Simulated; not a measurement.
# Energies and gaps of 2 cells of SnTe2

2 cells of SnTe2 were relaxed with r2SCAN+rVV10 in a PAW code. No spin polarisation and no zero-point or thermal terms; whether a cell exists isn't addressed.

- 2H-MoS2 type: space group P6_3/mmc (No. 194), hexagonal; a = 4.149 Å, c = 12.487 Å in the conventional setting, 31.02 Å³ an atom. Around Sn lie 6 Te at 3.06 Å; around Te lie 3 Sn at 3.06 Å.
- 3R-MoS2 type: it is trigonal, R3m (No. 160); conventional cell a = 4.155 Å, c = 18.598 Å, 30.90 Å³ an atom. Sn is surrounded by 6 Te at 3.04–3.08 Å; Te is surrounded by 3 Sn at 3.08 Å; Te is surrounded by 3 Sn at 3.04 Å.

Energies are counted from the lowest cell, each relaxed with the functional named (k spacing about 0.3 1/Å); gaps are on the r2SCAN+rVV10 cells (d direct, i indirect).
```json
{"structure": "2H-MoS2 type", "space group": "P6_3/mmc", "volume (Å³/atom)": "31.02", "E, r2SCAN+rVV10 (meV/atom)": "0", "E, PBE-D3(BJ) (meV/atom)": "0", "gap, PBE (eV)": "none (overlap 1.13)", "gap, r2SCAN (eV)": "none (overlap 1.15)"}
{"structure": "3R-MoS2 type", "space group": "R3m", "volume (Å³/atom)": "30.90", "E, r2SCAN+rVV10 (meV/atom)": "26", "E, PBE-D3(BJ) (meV/atom)": "10", "gap, PBE (eV)": "none (overlap 1.68)", "gap, r2SCAN (eV)": "none (overlap 1.67)"}
```

Among these cells the lowest with r2SCAN+rVV10 is 2H-MoS2 type, 26 meV an atom below the next, 3R-MoS2 type. Other structures, not computed here, could lie lower. PBE-D3(BJ) agrees on the lowest cell.

Spin-orbit coupling is left out, which matters wherever the heavy atoms make up the band edges.

Where bands overlap the cell is a metal at that level, and these k meshes limit energies, forces and stress.

Wall times with 3 to 6 atoms in the input: PBE band structure (2 runs), 10 to 13 s each; r2SCAN single point (2 runs), 18 to 20 s each; PBE-D3(BJ) relaxation (2 runs), 46 to 62 s each; r2SCAN+rVV10 relaxation (2 runs), 54 to 86 s each. They ran on 2 threads of AMD EPYC 7R13 (Zen 3), where recorded. This isn't a like-for-like benchmark. Some hosts were shared, so the times are rough. The program was a development build.
